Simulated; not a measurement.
## Be started on a Si site in α-quartz SiO2, 72 atoms, charge −1

All numbers come from an electronic-structure code (PAW, plane waves, no spin–orbit coupling) at the single k point (¼, ¼, ¼) without its symmetry partners. The atoms were relaxed with PBEsol in a fixed cell; other functionals are single points on those atoms unless said otherwise. The valence top and gap of the host come from its small cell on a dense mesh, with the band extrema sought between the mesh points, lined up by the mean potential, PBEsol gap 5.72 eV, HSE06 gap 7.67 eV. The charge correction uses an assumed dielectric constant of 4.5.

Cell: a = 9.902 Å, b = 9.902 Å, c = 10.886 Å, α = 90.00°, β = 90.00°, γ = 120.00°.

Nearest atoms after relaxation, from the placed atom (for vacancies from the middle of the vacant sites): O at 1.60 Å, O at 1.61 Å, O at 1.61 Å, O at 1.61 Å, Si at 3.01 Å, Si at 3.01 Å, Si at 3.01 Å, Si at 3.01 Å.

Chemical potentials μ are those of reference phases of the elements at zero temperature by the same functional (the usual solids, diamond for C, grey Sn, and the molecules H2, N2, O2, F2, Cl2, Br2 and S8).

```tsv
functional	E(defect) − E(host) − Σ nμ + q·E_VBM (eV)	monopole (eV)	alignment (eV)	formation energy at E_F = VBM (eV)	moment (μB)	wall time, shared host
PBEsol	6.95	0.47	0.09	7.51	1.0	6.1 s on NVIDIA GB200 (relaxation)
```

(1) Estimate the formation energy and moment that HSE06 gives on these atoms.

HSE06 one-electron levels near the gap (the ten most localised at most), from the host's valence top, not corrected for the charge's images:

```
level (eV)  spin  filling  atoms sharing it  element of the atom with most weight
      0.29    up     1.00               6.9                                     O
      0.30  down     1.00               6.5                                     O
      0.31    up     1.00               4.7                                     O
      0.38  down     1.00               5.7                                     O
      0.40    up     1.00               6.4                                     O
      0.57    up     1.00               5.1                                     O
      0.86  down     1.00               4.6                                     O
      1.01  down     1.00               6.1                                     O
      1.20  down     1.00               3.7                                     O
      2.11  down     0.00               5.1                                     O
```

PBEsol tends to spread a hole over several anions where a hybrid would trap it on one, and single points on PBEsol atoms lack that distortion.

All elements are taken at their own reference at once; growth conditions shift these energies, within the limits that competing phases set.

One k point and a cell of this size can leave errors of several tenths of an eV in such numbers.

Answers

(1) 9.45 eV at E_F = VBM (8.89 eV before the monopole term 0.47 eV and the alignment 0.09 eV), moment 1.0 μB.

Beryllium on the silicon site brings two valence electrons fewer than silicon, so the single negative charge fills only one of the two resulting holes. The moment of 1.0 μB and the empty spin-down level at 2.11 eV, low in the HSE06 gap, reflect the one that remains. Its weight lies mainly on oxygen, as expected for a hole in nonbonding O 2p states: Be²⁺ attracts the electrons of neighbouring oxygens less strongly than Si⁴⁺ does, which lifts these states above the valence top. The nearly equal Be–O distances show no sign of a hole trapped on one oxygen, which would normally lengthen one bond.

HSE06 raises the formation energy from 7.51 to 9.45 eV, probably in part because its deeper valence top makes an added electron costlier when the Fermi level is placed there. This energy would fall as the Fermi level rises, but whether the singly negative state is ever preferred over the neutral or doubly negative one can't be judged from this charge state alone.
